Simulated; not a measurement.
# What DFT gives for CsTlCl₃

```yaml
crystal:
  lattice:
    - [7.80247, 0.14681, -0.09575]
    - [-3.77409, 6.70962, 0.02352]
    - [-0.08192, -0.02406, 6.87607]
  atoms:
    - { symbol: Cs, position: [0.64982, 0.29076, 0.24310] }
    - { symbol: Cs, position: [0.30937, 0.65748, 0.75427] }
    - { symbol: Cl, position: [0.16306, 0.83112, 0.26227] }
    - { symbol: Cl, position: [0.32178, 0.17127, 0.74414] }
    - { symbol: Cl, position: [0.14833, 0.33155, 0.25289] }
    - { symbol: Cl, position: [0.84180, 0.15558, 0.74535] }
    - { symbol: Cl, position: [0.67339, 0.83344, 0.22822] }
    - { symbol: Cl, position: [0.85533, 0.65352, 0.75938] }
    - { symbol: Tl, position: [0.01029, 0.99638, 0.00059] }
    - { symbol: Tl, position: [0.99725, 0.00205, 0.47895] }
```

Level: r2SCAN, no spin polarisation; 500 eV; 3×3×3 Γ-centred mesh; fermi-dirac occupations (width 0.1 eV); the program, fixed geometry.

(1) Describe some of the short contacts.

(2) Where is the largest force?

(3) What happens at the Fermi level?

(4) Give the Bader charges.

(5) Is it stable against the elements?

(6) What does the stress say?

Origin: a known structure type with other elements, at an estimated volume, so it need not be a known compound. Caveats: many states at the Fermi level without spin polarisation, so a magnetic state may lie lower; the Fermi level lies in a narrow band between gaps, which spin or distortion may split; the k mesh is coarse if the cell is a metal.

Results:

(1) Cl–Tl at 2.71 Å: least valence density 0.31 e/Å³ and ELF 0.21 there. Cs–Cl at 3.53 Å: least valence density 0.07 e/Å³ and ELF 0.04 there. Both are smooth PAW fields, read partly inside the augmentation spheres.

(2) The largest is on Tl10: 0.89 eV/Å, components (-0.10, -0.24, 0.85). It makes 120° with the line to a nearest neighbour, Cl3 at 2.71 Å.

(3) It is a metal, with about 7.9 states/eV a cell as the mean within 0.25 eV of the Fermi level, mostly Cl p (55 %) and Tl s (42 %).

(4) Bader charges in e: Cs +0.91, Tl +0.98, Cl -0.66 to -0.60. In the mean Tl gives up most and Cl takes most.

(5) -1.40 eV an atom against the elements' usual phases (free molecules for gases, crystals otherwise, with no correction for O₂ or N₂), so it is bound against them; other compounds may still compete. Relaxing would lower it.

(6) The pressure is 0.2 GPa (compression positive), so with the atoms held at these fractions the cell is close to zero pressure; the forces are large, so a full relaxation may end otherwise. The principal stresses -0.6, 0.5, 0.6 GPa differ, so its shape would change too.

Run time: the run behind this (10 atoms in its input) took 3.6 min of wall time on one thread (processor not recorded). The command was `dft run input.yaml --threads 1 --pin off --max-ram 2560MiB --backend cpu --events-out ev --progress --plain --runs-dir out`. The program was a development build.
